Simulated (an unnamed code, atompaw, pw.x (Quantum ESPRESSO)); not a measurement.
C (Z = 6): does the PAW (atompaw) potential hold in the solid?

```
Element                 : carbon
Generator               : atompaw 4.2.0.5
Type                    : PAW
Functional              : PBE
Relativity              : scalar-relativistic
Frozen core             : [He]
Valence charge          : 4
Reference configuration : 2s2 2p2
Partial waves           : 2s (bound): rc 1.15 bohr; 2s channel at -0.7 Ry: rc 1.15 bohr; 2p (bound): rc 2.20 bohr; 2p channel at 3.9 Ry: rc 2.20 bohr; 3d channel at 0.2 Ry: rc 2.20 bohr; 3d channel at 1.8 Ry: rc 2.20 bohr
Local potential         : bessel scheme, radius 1.55 bohr
Core correction         : smooth core density matched at 1.75 bohr
Augmentation charge     : sinc compensation charge, radius 1.75 bohr; PAW radius 2.20 bohr; waves and projectors: custom rrkj gramschmidtortho
```

Atomic tests: cutoffs needed: 15 Ry and 30 Ry (the cutoffs (Ry, on a coarse ladder) from which the occupation-weighted sum of valence levels, in a spherical-Bessel basis at the reference potential, stays within 10 and 1 mRy of its value at 400 Ry); ghost test: no extra level below or beside the all-electron valence levels (s, p, d, f tested) (spherical-Bessel basis up to 400 Ry, 20 bohr box); lowest eigenvalue of the overlap operator: 0.61 (s channel).

Crystal test: bcc C in pw.x 7.5, no spin, 18³ k-points, Fermi–Dirac smearing 0.01 Ry, cutoffs 40/400 Ry. The reference is all-electron LAPW (unnamed code) with the same functional, mesh and smearing; V0 and B0 come from Birch–Murnaghan fits to the pressures at five volumes. Errors are pseudo minus all-electron; Δ is the rms difference of the E(V) curves that follow from these fits, minima aligned, over ±6 % about the mean V0. Mesh and smearing are coarse, so the numbers serve the comparison and aren't converged zero-temperature values; the lattice is a test structure that the element need not adopt.

```csv
V (Å³/atom),P all-electron (GPa),P pseudo (GPa)
6.226,15.56,48.53
6.390,9.46,40.14
6.554,4.10,32.68
6.718,-0.60,26.06
6.882,-4.71,20.21
```

All-electron: a0 = 2.375 Å (V0 = 6.70 Å³/atom), B0 = 182.8 GPa.

Pseudopotential: mean pressure error (GPa): +28.76. The pressure does not cross zero within the volumes sampled, so no fit is given. The largest radius (2.20 bohr) exceeds half the bond length (1.93 bohr), so the spheres overlap, which is one possible source of error among others. This is a poor potential for the solid.

Problem. At the middle volume, how do free energy and pressure move when the wave cutoff is lowered (ecutrho held at 400 Ry)?

Solution.

```json
{"cutoff (Ry)": "18", "shift of F (meV/atom)": "+70.8", "shift of P (GPa)": "-4.64"}
{"cutoff (Ry)": "24", "shift of F (meV/atom)": "+17.8", "shift of P (GPa)": "-1.71"}
{"cutoff (Ry)": "32", "shift of F (meV/atom)": "+1.4", "shift of P (GPa)": "+0.12"}
```

Input at the middle volume:

```
&control
  calculation='scf', prefix='x', pseudo_dir='./', outdir='./tmp', tstress=.true., disk_io='none'
/
&system
  ibrav=0, nat=1, ntyp=1, ecutwfc=40, ecutrho=400, nbnd=9,
  occupations='smearing', smearing='fd', degauss=0.01
/
&electrons
  conv_thr=1e-09, mixing_beta=0.4, electron_maxstep=70
/
ATOMIC_SPECIES
C 1.0 C.UPF
CELL_PARAMETERS angstrom
  -1.17891406 1.17891406 1.17891406
  1.17891406 -1.17891406 1.17891406
  1.17891406 1.17891406 -1.17891406
ATOMIC_POSITIONS crystal
C 0.0000 0.0000 0.0000
K_POINTS automatic
18 18 18 0 0 0
```

```bash
pw.x < C.scf.in > C.scf.out
```

Lines of the output:

```
Message from routine setup:
     using ibrav=0 with symmetry is DISCOURAGED, use correct ibrav instead
     lattice parameter (alat)  =       3.8587  a.u.
     unit-cell volume          =      44.2286 (a.u.)^3
     number of electrons       =         4.00
     number of Kohn-Sham states=            9
     kinetic-energy cutoff     =      40.0000  Ry
     charge density cutoff     =     400.0000  Ry
     scf convergence threshold =      1.0E-09
     Exchange-correlation= SLA PW PBX PBC
     number of k points=   195  Fermi-Dirac smearing, width (Ry)=  0.0100
     iteration #  1     ecut=    40.00 Ry     beta= 0.40
     total energy              =     -18.08404553 Ry
     estimated scf accuracy    <       0.00096564 Ry
     iteration #  2     ecut=    40.00 Ry     beta= 0.40
     total energy              =     -18.08368801 Ry
     estimated scf accuracy    <       0.00035010 Ry
     iteration #  3     ecut=    40.00 Ry     beta= 0.40
     total energy              =     -18.08371485 Ry
     estimated scf accuracy    <       0.00001111 Ry
     iteration #  4     ecut=    40.00 Ry     beta= 0.40
     total energy              =     -18.08371551 Ry
     estimated scf accuracy    <       0.00000007 Ry
     iteration #  5     ecut=    40.00 Ry     beta= 0.40
     total energy              =     -18.08371550 Ry
     estimated scf accuracy    <          2.0E-09 Ry
     iteration #  6     ecut=    40.00 Ry     beta= 0.40
     the Fermi energy is    11.9535 ev
!    total energy              =     -18.08371550 Ry
     estimated scf accuracy    <          4.5E-10 Ry
     smearing contrib. (-TS)   =      -0.00152723 Ry
     convergence has been achieved in   6 iterations
          total   stress  (Ry/bohr**3)                   (kbar)     P=      326.80
     Message from routine punch:
     Nothing written, as per user request (disk_io='none')
```

The run at the middle volume (195 k-points, 6 iterations) took about 4.6 s on one core of a shared host (Intel(R) Xeon(R) Platinum 8488C, 192 threads, 744 GiB, load 90).
